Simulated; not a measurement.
# Lu₂NF₃ polymorphs, one row open

Computed with DFT PBE, scalar-relativistic, plane waves, PAW. All cells share a 420 eV cutoff and Γ-centred k meshes spaced at most about 0.3 Å⁻¹ (2π included). No spin polarisation.

All energies are static (0 K, no zero-point motion). Rows are sorted by volume; energies count from the lowest form computed. Coordination counts F or N atoms around Lu (for each partner element, those within 1.25 times its shortest distance or 1.15 times the sum of covalent radii, where it is the nearest in units of that sum or under 1.3; a plus sign parts groups by distance over the sum of covalent radii; a slash parts the counts of unlike sites). The table shows 6 of 7 forms computed.

```tsv
row	form	source	atoms	coordination	V (Å³/atom)	gap on mesh (eV)	ΔE (meV/atom)
1	P-3m1	invented	6	Lu 6+3	12.3	3.14	225
2	P2_1/m	invented	12	Lu 5+2/7+2	13.4	3.15	36
3	P-4m2	invented	6	Lu 8	13.4	2.08	62
4	P4_2/mcm	invented	12	Lu 2+6	13.7	2.13	11
5	P-4m2	invented	6	Lu 5	14.1	1.56	?
6	P2_1	invented	12	Lu 7	14.3	2.47	0
```

The cell of row 5:

```cif
data_structure
_symmetry_space_group_name_H-M 'P 1'
_symmetry_Int_Tables_number 1
_cell_length_a 3.9080
_cell_length_b 3.9080
_cell_length_c 5.5464
_cell_angle_alpha 90.000
_cell_angle_beta 90.000
_cell_angle_gamma 90.000
_cell_volume 84.71
loop_
_atom_site_label
_atom_site_type_symbol
_atom_site_fract_x
_atom_site_fract_y
_atom_site_fract_z
_atom_site_occupancy
Lu1 Lu 0.00000 0.50000 0.80273 1
Lu2 Lu 0.50000 0.00000 0.19726 1
N1 N 0.00000 0.00000 0.00000 1
F1 F 0.50000 0.50000 0.00000 1
F2 F 0.00000 0.50000 0.41768 1
F3 F 0.50000 0.00000 0.58232 1
```

Q: Estimate the missing energy, and say where the row ranks.

A: 165 meV/atom, which puts it above row 3 and below row 1. Counting F or N atoms around Lu, row 5 has Lu 5 and the lowest form (row 6) has Lu 7.

An observed structure of this formula, if there is one, may be missing.

Kohn–Sham gaps at this level usually fall short of measured ones. Cells relaxed within their symmetry can be saddle points. Some types were kept out of the candidates beforehand, so the set may lack a known form.
